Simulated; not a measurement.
# Computed properties of TaO2

```xyz
3
Lattice="3.0440 0.0000 0.0000 -1.5220 2.6362 0.0000 0.0000 0.0000 5.6662" Properties=species:S:1:pos:R:3 pbc="T T T"
Ta    0.0000    0.0000    0.0000
O     0.0000    1.7575    1.1193
O     1.5220    0.8787    4.5469
```

Atom numbers follow the list: Ta1, O2, O3.

The cell was built from the CdI2 type and relaxed in the same program, and has space group P-3m1; it needn't be a known or the stable phase.

Spin polarisation is left out, and whether a magnetic state lies lower isn't shown here.

No spin–orbit coupling, which matters for the heavy atoms here.

Methods: DFT, PBE, all-electron LAPW, scalar-relativistic; DFT, PBE, PAW with the program's default frozen-core files, scalar-relativistic.

For LAPW: a Γ-centred 16×16×9 k mesh, Fermi–Dirac smearing of 0.05 eV, basis error target 0.5 meV/atom, no spin polarisation. PAW takes a cutoff of 420 eV at this cell. The runs share mesh, smearing and spin set-up. Values come from LAPW unless marked.

```yaml
Pressure_at_this_cell: 0.15 GPa
Density_of_states_at_the_Fermi_level_0.2_eV_bin: 2.39 states/eV per cell
Band_gap: "none: with an odd electron count and no spin polarisation the bands can't all be full, a metal in this set-up (spin order or a larger cell could open a gap)"
Stress_xx_yy_zz_compression_positive: 0.17, 0.17, 0.11 GPa
Bader_charges_from_the_PAW_run: Ta1 +2.44, O2 -1.22 e
Volume_per_atom: 15.16 Å³
```

Task: Give the computed value. Löwdin charges (with 0.14 e of the cell spilling out of the atomic basis, so their sizes and signs hang on that basis).

Result: Ta1 1.38, O2 -0.62 e.

Task: Predict this quantity. Largest force.

Result: 0.008 eV/Å on O2.

Cost: of two timed runs behind this (inputs of 3 atoms), the shorter needed 45 s of wall time and the longer 2.9 min, on one thread of Intel Xeon Platinum 8488C (Sapphire Rapids). Launch command: `dft run input.yaml --threads 1 --pin off --max-ram 3072MiB --backend cpu --events-out ev --progress --plain --runs-dir out`. The hosts were shared with other jobs. The program was a development build.
